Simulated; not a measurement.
A crystal relaxed with r2SCAN in a plane-wave code has space group Cm (No. 8) and a = 13.854 Å, b = 3.910 Å, c = 9.087 Å, β = 103.3°.

```
atom  site       x       y       z
   Y    2a  0.1357  0.5000  0.5376
  La    2a  0.3553  0.0000  0.4722
  La    2a  0.0249  0.0000  0.8080
  La    2a  0.1939  0.5000  0.1437
  La    2a  0.3043  0.0000  0.8565
  La    2a  0.4780  0.5000  0.1978
  Xx    2a  0.1734  0.0000  0.3355
  Xx    2a  0.3279  0.5000  0.0040
  Xx    2a  0.3452  0.5000  0.3240
  Xx    2a  0.0035  0.5000  0.3486
  Xx    2a  0.0074  0.5000  0.6618
  Xx    2a  0.0015  0.5000  0.0011
  Xx    2a  0.1735  0.0000  0.9909
  Xx    2a  0.1544  0.0000  0.6625
  Xx    2a  0.3211  0.5000  0.6556
```

With r2SCAN the valence top lies at k = (1/4, -0.255, -1/2) and the conduction bottom at k = (0.323, -0.328, 0), 4.27 eV higher; the smallest vertical gap, at k = (0.323, -0.328, 0), is 4.36 eV. With HSE06 the valence top lies at k = (1/4, -0.255, -1/2) and the conduction bottom at k = (0.323, -0.328, 0), 5.34 eV higher; the smallest vertical gap, at k = (0.323, -0.328, 0), is 5.43 eV. The PBE gap is indirect, 3.89 eV (D₂–A (0.05 of the way from D₂) to C₂–Y₂ (0.20 of the way from C₂)), below the direct gap of 3.97 eV at L₂. Meshes: r2SCAN 8×8×4, HSE06 4×4×2, PBE 8×8×4. r2SCAN's ε∞ is 4.4, 4.5 and 4.4 along x, y and z.

Q: Which element is Xx?
A. S
B. Se
C. Te
D. O

A: D. Xx is O: a 15-atom cell of La₅YO₉ built on the B-type structure (relaxed group Cm). Y is surrounded by 7 O at 2.20–2.81 Å; La is surrounded by 7 O at 2.36–2.68 Å; La is surrounded by 7 O at 2.33–2.84 Å; La is surrounded by 7 O at 2.34–2.68 Å; La is surrounded by 7 O at 2.35–2.75 Å; La is surrounded by 7 O at 2.37–2.72 Å; O is surrounded by 4 La at 2.54–2.71 Å and 2 Y at 2.81 Å; O is surrounded by 4 La at 2.35–2.48 Å (further sites aren't listed).

The calculation is spin-unpolarised, and the structure need not be a phase that has been made.

Spin-orbit coupling is left out.

Where an edge lies off the special points, it is a point of the mesh or the k point where a search put PBE's edge or least direct gap, reused for the other functionals, whose own edges may lie a little apart; PBE's own value is read along its path and can be a few hundredths of an eV high.

Coordinates of k points refer to the reciprocal vectors of the primitive cell of the runs.

The meshes of the hybrids are coarse, so their gaps aren't converged to the digits shown.

For a response run the program warns that the ground state's bands aren't all converged, so ε∞ carries an extra error.

Run times: 7 timed runs behind this (inputs of 15 atoms) took 17 s to 4.8 min of wall time each (median 2.5 min), on one NVIDIA H100 GPU, with 2 threads of AMD EPYC 7R13 (Zen 3). Among them: r2SCAN single point, 17 s; PBE band structure, 28 s; r2SCAN relaxation, 63 s; PBE relaxation, 2.5 min; HSE06 single point, 2.7 min. The times give a sense of scale, and aren't a controlled comparison. The hosts were shared, so the times are rough. The program was a development build.
